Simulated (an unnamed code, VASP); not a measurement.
## AlGaP2 (generalised stacking fault on (111) (glide set) of a GaP-AlP solid solution): VASP beside the unnamed code

Aim: how closely do two programs agree when they are given the same cell, functional and k mesh? The cell is taken from a series of runs on this material, whose earlier steps may have relaxed, scaled, displaced or heated it; both programs get it as it stands.

Calculated with the unnamed code; plane waves, with VASP 6.6.1 beside it; PBE.

## Step 1: Set-up

The cell holds 72 atoms: 18 Al, 36 P and 18 Ga. Its edges and angles: a = 6.683 Å, b = 11.576 Å, c = 19.103 Å, α = 90.0°, β = 90.0°, γ = 90.0°. As first built, before any earlier steps moved the atoms or strained the cell (in the runner's words): zinc-blende GaP (a = 5.4569 A), cell with z along [111], 1 x 3 x 2 periods; the third cell vector is tilted by 0.000 of 1/2[11-2] and lengthened by 0.2 A, so the cell holds one fault (glide set); displaced by a Gaussian of 0.01 A; 18 of 36 Ga sites given to Al at random (lattice constant by Vegard's rule between GaP and AlP) Then every atom was moved at random, 0.02 A r.m.s. a Cartesian component (hydrogen 0.6 of that). The structure's axis is c.

## Step 2: VASP: single point, PBE, pair 1

With cell and atoms fixed, the geometry can't cause a difference; cores, projectors, grids and the points listed under the comparison can.

Lines of VASP's logs that name or quote its potential files are left out.

Input file INCAR:

```
SYSTEM = AlGaP2
PREC = Accurate
ENCUT = 500
EDIFF = 1E-06
NELM = 120
ISMEAR = -1
SIGMA = 0.05
LREAL = Auto
ALGO = Normal
GGA = PE
NBANDS = 288
LORBIT = 11
LWAVE = .FALSE.
LCHARG = .FALSE.
ISIF = 2
LASPH = .TRUE.
GGA_COMPAT = .FALSE.
EFERMI = MIDGAP
NCORE = 2
```

Input file POSCAR:

```
AlGaP2
1.0
    6.6833100000      0.0000000000      0.0000000000
    0.0000000000     11.5758300000      0.0000000000
    0.0000000000      0.0000000000     19.1032600000
Al P Ga
18 36 18
Direct
    0.4895500000      0.1662300000      0.0202000000
    0.3315000000      0.9985300000      0.1853800000
    0.5011600000      0.5016800000      0.0205800000
    0.0050000000      0.3303400000      0.0219200000
    0.6688900000      0.3329000000      0.3494200000
    0.8311700000      0.1650300000      0.6794300000
    0.3392800000      0.0003100000      0.6816800000
    0.8337100000      0.8342800000      0.1876500000
    0.3358300000      0.6644900000      0.1845200000
    0.6725500000      0.6682900000      0.3497900000
    0.4979100000      0.5016800000      0.5168600000
    0.8342600000      0.4962400000      0.6815100000
    0.9969200000      0.3355400000      0.5135300000
    0.3325700000      0.3335600000      0.6786300000
    0.1631700000      0.1697400000      0.8439200000
    0.1622800000      0.8366000000      0.3491400000
    0.4997800000      0.8326800000      0.5141500000
    0.1621400000      0.8341100000      0.8442900000
    0.5064300000      0.1669500000      0.1447300000
    0.8359400000      0.1687900000      0.3092700000
    0.9932700000      0.0004000000      0.1445700000
    0.3302100000      0.9979000000      0.3088300000
    0.6648300000      0.9943500000      0.4748100000
    0.5018700000      0.4981000000      0.1442200000
    0.8321900000      0.4980600000      0.3086000000
    0.9977600000      0.3315900000      0.1434700000
    0.3381000000      0.3312700000      0.3085700000
    0.6683000000      0.3339700000      0.4727900000
    0.1676200000      0.1634100000      0.4719400000
    0.4964700000      0.1674000000      0.6380800000
    0.8355000000      0.1637700000      0.8048500000
    0.0014300000      0.0008700000      0.6367800000
    0.3304700000      0.9981100000      0.8029200000
    0.6690600000      0.9980800000      0.9684400000
    0.4975100000      0.8324900000      0.1433300000
    0.8332800000      0.8370600000      0.3101600000
    0.9978200000      0.6666300000      0.1426100000
    0.3395700000      0.6654100000      0.3092600000
    0.6663200000      0.6673700000      0.4745600000
    0.1675400000      0.4971800000      0.4754800000
    0.5031100000      0.4994500000      0.6388900000
    0.8357400000      0.4984700000      0.8026400000
    0.0005600000      0.3351400000      0.6386900000
    0.3352600000      0.3329500000      0.8066400000
    0.6648800000      0.3324600000      0.9672300000
    0.1729100000      0.1668100000      0.9677900000
    0.1632300000      0.8384200000      0.4732100000
    0.4948000000      0.8333800000      0.6387800000
    0.8339400000      0.8339800000      0.8029600000
    0.9996700000      0.6638100000      0.6405500000
    0.3295500000      0.6664600000      0.8043000000
    0.6639300000      0.6647500000      0.9677700000
    0.1655000000      0.4981400000      0.9731100000
    0.1642000000      0.8305700000      0.9692800000
    0.8281000000      0.1660500000      0.1884100000
    0.0070800000      0.0010700000      0.0193900000
    0.6630200000      0.0038700000      0.3508200000
    0.8342400000      0.5014500000      0.1858500000
    0.3364200000      0.3340900000      0.1846700000
    0.1623500000      0.1645000000      0.3500800000
    0.4952500000      0.1680600000      0.5145400000
    0.0029300000      0.0001500000      0.5143600000
    0.6673400000      0.0029000000      0.8466600000
    0.4989500000      0.8336900000      0.0222800000
    0.9976900000      0.6674000000      0.0210500000
    0.1698200000      0.4969300000      0.3492500000
    0.6676900000      0.3325500000      0.8450000000
    0.8350600000      0.8351200000      0.6810700000
    0.9951700000      0.6691000000      0.5152400000
    0.3359000000      0.6663100000      0.6786000000
    0.6711400000      0.6636800000      0.8428700000
    0.1654700000      0.4985100000      0.8470700000
```

Input file KPOINTS:

```
Automatic mesh
0
Gamma
1 1 1
0 0 0
```

Potentials, in the order of the species: Al, P and Ga_d (PBE family, release 64).

On the command line:

```sh
> mpirun -np 8 vasp_gam
```

Numbers of over 12 decimals in the logs are rounded to 6 here.

The program printed:

```text
[banner, memory and clock lines left out]
running    8 mpi-ranks, on    1 nodes
[...]
LDA part: xc-table for (Slater+PW92), standard interpolation
 POSCAR, INCAR and KPOINTS ok, starting setup
[...]
entering main loop
       N       E                     dE             d eps       ncg     rms          rms(c)
DAV:   1     0.706685112325E+04    0.70669E+04   -0.18178E+05   584   0.215E+03
DAV:   2     0.169147072167E+04   -0.53754E+04   -0.51728E+04   576   0.629E+02
DAV:   3    -0.117028035542E+03   -0.18085E+04   -0.16832E+04   808   0.236E+02
DAV:   4    -0.345311866821E+03   -0.22828E+03   -0.22377E+03   752   0.836E+01
[...]
DAV:  16    -0.346971807721E+03   -0.14374E-04   -0.11941E-04   736   0.328E-02    0.896E-03
DAV:  17    -0.346971808544E+03   -0.82290E-06   -0.10912E-05   648   0.203E-02    0.554E-03
DAV:  18    -0.346971808555E+03   -0.10870E-07   -0.40433E-06   504   0.911E-03
   1 F= -.34697181E+03 E0= -.34697180E+03  d E =-.220968E-04
```

OUTCAR, selected parts (step 2):

```text
 POSITION                                       TOTAL-FORCE (eV/Angst)
 -----------------------------------------------------------------------------------
      3.27181      1.92425      0.38589         0.813670     -0.024936     -1.138410
      2.21552     11.55881      3.54136        -0.289495      0.248016     -0.163007
      3.34941      5.80736      0.39315        -0.104868     -0.316368     -1.268180
      0.03342      3.82396      0.41874        -0.594853      0.064120     -1.509475
      4.47040      3.85359      6.67506        -0.377079      0.079062      0.233939
      5.55497      1.91036     12.97933        -0.004751      0.187262      0.089325
      2.26751      0.00359     13.02231        -0.677877     -0.014989     -0.374476
      5.57194      9.65748      3.58473        -0.303798     -0.197234     -0.419287
      2.24446      7.69202      3.52493        -0.443909      0.045934      0.131382
      4.49486      7.73601      6.68213        -0.268168     -0.135817      0.208746
      3.32769      5.80736      9.87371         0.078115     -0.200074     -0.256176
      5.57562      5.74439     13.01906        -0.213764      0.363383     -0.281960
      6.66273      3.88415      9.81010         0.013559     -0.632425      0.322421
      2.22267      3.86123     12.96405        -0.172881      0.100955      0.626370
[...]
-----------------------------------------------------------------------------------
    total drift:                                0.009257      0.011303      0.032391

  FREE ENERGIE OF THE ION-ELECTRON SYSTEM (eV)
  ---------------------------------------------------
  free  energy   TOTEN  =      -346.9718085550 eV

  energy  without entropy=     -346.9717864583  energy(sigma->0) =     -346.97179751
```

The run ends at a pressure of 1.17 GPa, with forces up to 1.7 eV/Å.

## Step 3: unnamed code: single point, PBE, pair 1

The unnamed code runs on its default PAW (the set named soft_2) files.

The same cell, functional, mesh and smearing now go to the unnamed code, which takes its cutoff from its data sets.

Input file input.yaml:

```yaml
crystal:
  lattice:
    - [6.68331, 0.0, 0.0]
    - [0.0, 11.57583, 0.0]
    - [0.0, 0.0, 19.10326]
  atoms:
    - { symbol: Al, position: [0.48955, 0.16623, 0.0202] }
    - { symbol: P, position: [0.50643, 0.16695, 0.14473] }
    - { symbol: Ga, position: [0.8281, 0.16605, 0.18841] }
    - { symbol: P, position: [0.83594, 0.16879, 0.30927] }
    - { symbol: Ga, position: [0.00708, 0.00107, 0.01939] }
    - { symbol: P, position: [0.99327, 0.0004, 0.14457] }
    - { symbol: Al, position: [0.3315, 0.99853, 0.18538] }
    - { symbol: P, position: [0.33021, 0.9979, 0.30883] }
    - { symbol: Ga, position: [0.66302, 0.00387, 0.35082] }
    - { symbol: P, position: [0.66483, 0.99435, 0.47481] }
    - { symbol: Al, position: [0.50116, 0.50168, 0.02058] }
    - { symbol: P, position: [0.50187, 0.4981, 0.14422] }
    - { symbol: Ga, position: [0.83424, 0.50145, 0.18585] }
    - { symbol: P, position: [0.83219, 0.49806, 0.3086] }
    - { symbol: Al, position: [0.005, 0.33034, 0.02192] }
    - { symbol: P, position: [0.99776, 0.33159, 0.14347] }
    - { symbol: Ga, position: [0.33642, 0.33409, 0.18467] }
    - { symbol: P, position: [0.3381, 0.33127, 0.30857] }
    - { symbol: Al, position: [0.66889, 0.3329, 0.34942] }
    - { symbol: P, position: [0.6683, 0.33397, 0.47279] }
    - { symbol: Ga, position: [0.16235, 0.1645, 0.35008] }
    - { symbol: P, position: [0.16762, 0.16341, 0.47194] }
    - { symbol: Ga, position: [0.49525, 0.16806, 0.51454] }
    - { symbol: P, position: [0.49647, 0.1674, 0.63808] }
    - { symbol: Al, position: [0.83117, 0.16503, 0.67943] }
    - { symbol: P, position: [0.8355, 0.16377, 0.80485] }
    - { symbol: Ga, position: [0.00293, 0.00015, 0.51436] }
    - { symbol: P, position: [0.00143, 0.00087, 0.63678] }
    - { symbol: Al, position: [0.33928, 0.00031, 0.68168] }
    - { symbol: P, position: [0.33047, 0.99811, 0.80292] }
    - { symbol: Ga, position: [0.66734, 0.0029, 0.84666] }
    - { symbol: P, position: [0.66906, 0.99808, 0.96844] }
    - { symbol: Ga, position: [0.49895, 0.83369, 0.02228] }
    - { symbol: P, position: [0.49751, 0.83249, 0.14333] }
    - { symbol: Al, position: [0.83371, 0.83428, 0.18765] }
    - { symbol: P, position: [0.83328, 0.83706, 0.31016] }
    - { symbol: Ga, position: [0.99769, 0.6674, 0.02105] }
    - { symbol: P, position: [0.99782, 0.66663, 0.14261] }
    - { symbol: Al, position: [0.33583, 0.66449, 0.18452] }
    - { symbol: P, position: [0.33957, 0.66541, 0.30926] }
    - { symbol: Al, position: [0.67255, 0.66829, 0.34979] }
    - { symbol: P, position: [0.66632, 0.66737, 0.47456] }
    - { symbol: Ga, position: [0.16982, 0.49693, 0.34925] }
    - { symbol: P, position: [0.16754, 0.49718, 0.47548] }
    - { symbol: Al, position: [0.49791, 0.50168, 0.51686] }
    - { symbol: P, position: [0.50311, 0.49945, 0.63889] }
    - { symbol: Al, position: [0.83426, 0.49624, 0.68151] }
    - { symbol: P, position: [0.83574, 0.49847, 0.80264] }
    - { symbol: Al, position: [0.99692, 0.33554, 0.51353] }
    - { symbol: P, position: [0.00056, 0.33514, 0.63869] }
    - { symbol: Al, position: [0.33257, 0.33356, 0.67863] }
    - { symbol: P, position: [0.33526, 0.33295, 0.80664] }
    - { symbol: Ga, position: [0.66769, 0.33255, 0.845] }
    - { symbol: P, position: [0.66488, 0.33246, 0.96723] }
    - { symbol: Al, position: [0.16317, 0.16974, 0.84392] }
    - { symbol: P, position: [0.17291, 0.16681, 0.96779] }
    - { symbol: Al, position: [0.16228, 0.8366, 0.34914] }
    - { symbol: P, position: [0.16323, 0.83842, 0.47321] }
    - { symbol: Al, position: [0.49978, 0.83268, 0.51415] }
    - { symbol: P, position: [0.4948, 0.83338, 0.63878] }
    - { symbol: Ga, position: [0.83506, 0.83512, 0.68107] }
    - { symbol: P, position: [0.83394, 0.83398, 0.80296] }
    - { symbol: Ga, position: [0.99517, 0.6691, 0.51524] }
    - { symbol: P, position: [0.99967, 0.66381, 0.64055] }
    - { symbol: Ga, position: [0.3359, 0.66631, 0.6786] }
    - { symbol: P, position: [0.32955, 0.66646, 0.8043] }
    - { symbol: Ga, position: [0.67114, 0.66368, 0.84287] }
    - { symbol: P, position: [0.66393, 0.66475, 0.96777] }
    - { symbol: Ga, position: [0.16547, 0.49851, 0.84707] }
    - { symbol: P, position: [0.1655, 0.49814, 0.97311] }
    - { symbol: Al, position: [0.16214, 0.83411, 0.84429] }
    - { symbol: P, position: [0.1642, 0.83057, 0.96928] }
kpoints:
  mp_grid: { grid: [1, 1, 1] }
hamiltonian:
  xc: pbe
scf:
  occupations: { method: fermi_dirac, width: 0.05 }
output:
  forces: true
  eigenvalues: true
  populations: true
  stress: true
```

On the command line:

```sh
> dft run input.yaml --threads 8 --pin off --max-ram 15872MiB --backend cpu --events-out ev --progress --plain --runs-dir out
```

The program printed:

```text
Engine: dft, aarch64-unknown-linux-gnu
Pseudopotentials: kind: paw
Pseudopotential: Al, paw, valence charge 3, recommended cutoff 420 eV (normal), Al.paw
Pseudopotential: P, paw, valence charge 5, recommended cutoff 420 eV (normal), P.paw
Pseudopotential: Ga, paw, valence charge 13, recommended cutoff 420 eV (normal), Ga.paw
Functional definition: PBE
  parameter kappa = 0.804
  parameter beta = 0.066725
  exchange = pbe_x(kappa = kappa, mu = beta*pi^2/3)
  correlation = pbe_c(beta = beta)
Crystal: 72 atoms, lattice volume = 1477.921 Å³
Basis set: ecut = 420 eV, 28923 PW (Γ), exchange–correlation on 90×160×256 points (8 copies of the dense FFT grid, shifted against one another)
Bands: 306, of which v1, the nominal top of the filled ones, is band 234 counted from 1 (233 counted from 0)
Symmetry: 1 space group operations
Space group: P1 (ITA 1), of the structure as read, at distance tolerance 1.1e-4 Å
k-points: 1
Non-local potential: Al, projectors of the file, l = 0: 2, l = 1: 2, l = 2: 1
Non-local potential: P, projectors of the file, l = 0: 2, l = 1: 2, l = 2: 2
Non-local potential: Ga, projectors of the file, l = 0: 2, l = 1: 2, l = 2: 3, l = 3: 1
PAW form: soft (Blöchl's): semilocal exchange-correlation on the pseudo side does not see the compensation charge
PAW one-centre angular grid: Al, 110 points (default); XC on 64 Gauss nodes
PAW one-centre angular grid: P, 110 points (default); XC on 64 Gauss nodes
PAW one-centre angular grid: Ga, 590 points (default); XC on 64 Gauss nodes
Initial density: superposition of atomic densities (neutral atoms: chi_scale 0, normalization atom), corrected by the library's trained network
Initial wavefunctions: pseudopotential atomic-orbital guess
Functional: x = pbe(κ = 0.804, μ = 0.219515), c = pbe(β = 0.066725)
SCF iter   1: F=—  HF=-105007.982022 eV  |F-HF|=—  |Δ(HF+E_count)|=         —  Δρ=2.49e-3  dr2=1.85e-1  ethr=1.77e-3  ⟨swp⟩=8.0  Hψ=1420  notcnv=0  defer=28
preconditioner: auto → Resta (q_TF=auto, 2.252 Å⁻¹)  ε∞=3.9  [insulator: Δε(μ)=1.269 eV  Ē_g=12.202 eV  σ=0.050 eV  W_gap=1.00  n_scr=292 (ndim 8)  ℏωp=20.9 eV  f_vac=0.000  D(μ)=0.00/eV (n_scr^D=0)  ε∞_Penn≈3.9]
SCF iter   2: F=—  HF=-105007.916842 eV  |F-HF|=—  |Δ(HF+E_count)|=   6.52e-2  Δρ=1.39e-3  dr2=4.10e-2  ethr=3.96e-5  ⟨swp⟩=2.0  Hψ=601  notcnv=0  defer=56
SCF iter   3: F=—  HF=-105007.914769 eV  |F-HF|=—  |Δ(HF+E_count)|=   2.07e-3  Δρ=5.92e-4  dr2=9.26e-3  ethr=8.77e-6  ⟨swp⟩=2.0  Hψ=483  notcnv=0  defer=56
SCF iter   4: F=—  HF=-105007.913916 eV  |F-HF|=—  |Δ(HF+E_count)|=   8.54e-4  Δρ=1.81e-4  dr2=6.59e-4  ethr=1.98e-6  ⟨swp⟩=2.0  Hψ=483  notcnv=0  defer=56
SCF iter   5: F=—  HF=-105007.914162 eV  |F-HF|=—  |Δ(HF+E_count)|=   2.46e-4  Δρ=8.57e-5  dr2=1.07e-4  ethr=1.41e-7  ⟨swp⟩=2.0  Hψ=483  notcnv=0  defer=56
SCF iter   6: F=—  HF=-105007.914235 eV  |F-HF|=—  |Δ(HF+E_count)|=   7.31e-5  Δρ=2.40e-5  dr2=1.09e-5  ethr=2.28e-8  ⟨swp⟩=2.0  Hψ=483  notcnv=0  defer=56
SCF iter   7: F=—  HF=-105007.913976 eV  |F-HF|=—  |Δ(HF+E_count)|=   2.60e-4  Δρ=8.03e-6  dr2=1.49e-6  ethr=2.33e-9  ⟨swp⟩=3.0  Hψ=541  notcnv=0  defer=57
SCF iter   8: F=—  HF=-105007.913977 eV  |F-HF|=—  |Δ(HF+E_count)|=   9.90e-7  Δρ=2.92e-6  dr2=1.68e-7  ethr=3.19e-10  ⟨swp⟩=3.0  Hψ=484  notcnv=0  defer=57
SCF iter   9: F=-105007.913977 eV  HF=-105007.913977 eV  |F-HF|=4.79e-8  |Δ(HF+E_count)|=   6.11e-8  Δρ=1.37e-6  dr2=2.88e-8  ethr=2.14e-11  ⟨swp⟩=13.0  Hψ=1847  notcnv=0
SCF 1 converged in 9 iterations: F = -105007.913977 eV  dr2 = 2.88e-8
  greatest PAW one-centre occupation: 0.995 electrons in one spin orbital (limit 2), on the Ga atom at site 32 (counted from 0), in its partial waves of l = 2
SCF converged after 9 iterations
Free energy (F): -105007.913977 eV
Harris-Foulkes:  -105007.913977 eV  (|F-HF|=4.79e-8)
Internal energy: -105007.913955 eV  (E = F + TS)
E sigma→0 (E₀):  -105007.913966 eV
Entropy (-TS):   -0.000022 eV (-0.000 meV/atom)
Fermi energy:    6.912917 eV
--- Per-component energies (eV) ---
  E_band       = -1155.991894
  E_kinetic    = 5038.477580
  E_local      = -48223.194124  (includes V_loc(G=0)·N_el)
  E_nonlocal   = 9064.922031
  E_hartree    = 22241.321363
  E_xc         = -4175.980829
  E_vxc        = -3756.242110  (∫ρ·V_xc dr)
  E_paw        = -64723.985786  (= ΣΔE_a)
  E_vpaw       = -7762.606154  (= ΣTr[D̂ρ^β])
  E_aug_tail   = -0.001928  (compensation charges beyond the density's cutoff)
  E_ewald      = -24229.472261
  E_smearing   = -0.000022  (= −TS)
  E_closure    = 0.000000  (closes the sum)
  Σ components = -105007.913977   (vs F -105007.913977, Δ=0.00e0)
--- Forces (eV/Å), atoms counted from 1 ---
  atom   1  Al     0.81923791    -0.02359554    -1.13989251
  atom   2  P     -0.54764821    -0.30500832    -0.31050428
  atom   3  Ga     0.30250545     0.06497671    -0.41241364
  atom   4  P     -0.15456392    -0.23905555     0.14937635
  atom   5  Ga    -0.46347899    -0.13968503    -0.85976972
  atom   6  P      0.58943395     0.02531420    -0.22904602
  atom   7  Al    -0.29434358     0.25125318    -0.16511677
  atom   8  P      0.42560690     0.38089002    -0.28688602
  atom   9  Ga    -0.22394446    -0.11490160     0.29266567
  atom  10  P      0.40524781     1.08574374    -0.23339892
  atom  11  Al    -0.10487412    -0.31444210    -1.27234737
  atom  12  P      0.27402833     0.31267837    -0.26215528
  atom  13  Ga    -0.12969798    -0.20143015    -0.15168546
  atom  14  P      0.41656436     0.39920128     0.10343541
  atom  15  Al    -0.59472823     0.06400550    -1.51242285
  atom  16  P      0.38524440     0.04298526     0.27825805
  atom  17  Ga    -0.55009923    -0.28038348     0.16687079
  atom  18  P      0.03383874    -0.17707520    -0.13267596
  atom  19  Al    -0.37449363     0.08024076     0.23270352
  atom  20  P     -0.17506133     0.05719085     0.01616430
  atom  21  Ga     0.30102051     0.15594009    -0.05027356
  atom  22  P     -0.13633192     0.76651732     0.18043321
  atom  23  Ga     0.24151028    -0.33236679    -0.03533187
  atom  24  P      0.35476493    -0.00364018     0.05455161
[...]
atom  65  Ga    -0.44006485    -0.09355470     0.54884424
  atom  66  P      0.38400043    -0.03749970    -0.15458889
  atom  67  Ga    -0.57727549     0.33971415     0.38869876
  atom  68  P      0.27207095     0.19241674     1.12764978
  atom  69  Ga    -0.09667915     0.17211573     0.41807677
  atom  70  P      0.25561323     0.06575697     0.61921571
  atom  71  Al     0.02084305    -0.23231734     0.34940699
  atom  72  P      0.41493365     0.28031846     0.85480641
  max |Σ_I F_I| component: 1.16e-4 eV/Å
--- Stress (GPa, compression-positive) ---
       -3.337632       0.227871      -0.477072
        0.227873       6.297890      -0.148438
       -0.477050      -0.148436       0.757463
  P = ⅓ Tr σ = 1.2392 GPa (12.392 kbar)
--- Band table (eV) ---
  k-point 0: bands = [... 230 lower, 5.7850, 5.8526, 6.2447, 6.3176, 7.4978, 7.8575, 7.9299, 7.9759, ... 68 higher]
--- Löwdin populations: 72 sites ---
  site symbol       q [e]
     0     Al      2.6124
     1      P      5.1721
     2     Ga     12.9342
     3      P      5.0811
     4     Ga     12.9328
     5      P      5.1791
     6     Al      2.5952
     7      P      5.1833
     8     Ga     12.9235
     9      P      5.1092
    10     Al      2.6162
    11      P      5.1781
    12     Ga     12.9272
    13      P      5.1780
    14     Al      2.6204
    15      P      5.1104
    16     Ga     12.9302
    17      P      5.1015
    18     Al      2.5877
    19      P      5.2695
    20     Ga     12.9317
    21      P      5.0803
    22     Ga     12.9228
    23      P      5.2614
[...]
64     Ga     12.9346
    65      P      5.1028
    66     Ga     12.9215
    67      P      5.1166
    68     Ga     12.9142
    69      P      5.1825
    70     Al      2.5859
    71      P      5.1134
  spilling = 0.004357 (of n_electrons = 468.000000)
```

Wall time 9.8 s (8 threads of Arm Neoverse V1, shared host); peak memory 1.6 GiB.

The run ends at a pressure of 1.24 GPa, with forces up to 1.7 eV/Å.

[end of part 1 of 2]

[Lines on the potential files, build, host, timing and source positions are cut from VASP's logs without a mark.]

[Logs are printed without paths, hosts, clocks, repeated set-up lines and the standing remarks that a program may print on its own settings, such as how far it seeks lower states.]

[Hosts, paths, dates, database ids (printed as entryN), source tags and the programs' standing remarks are cut or masked in the printed files.]

[VASP runs that did not converge can be left out without a line of their own.]
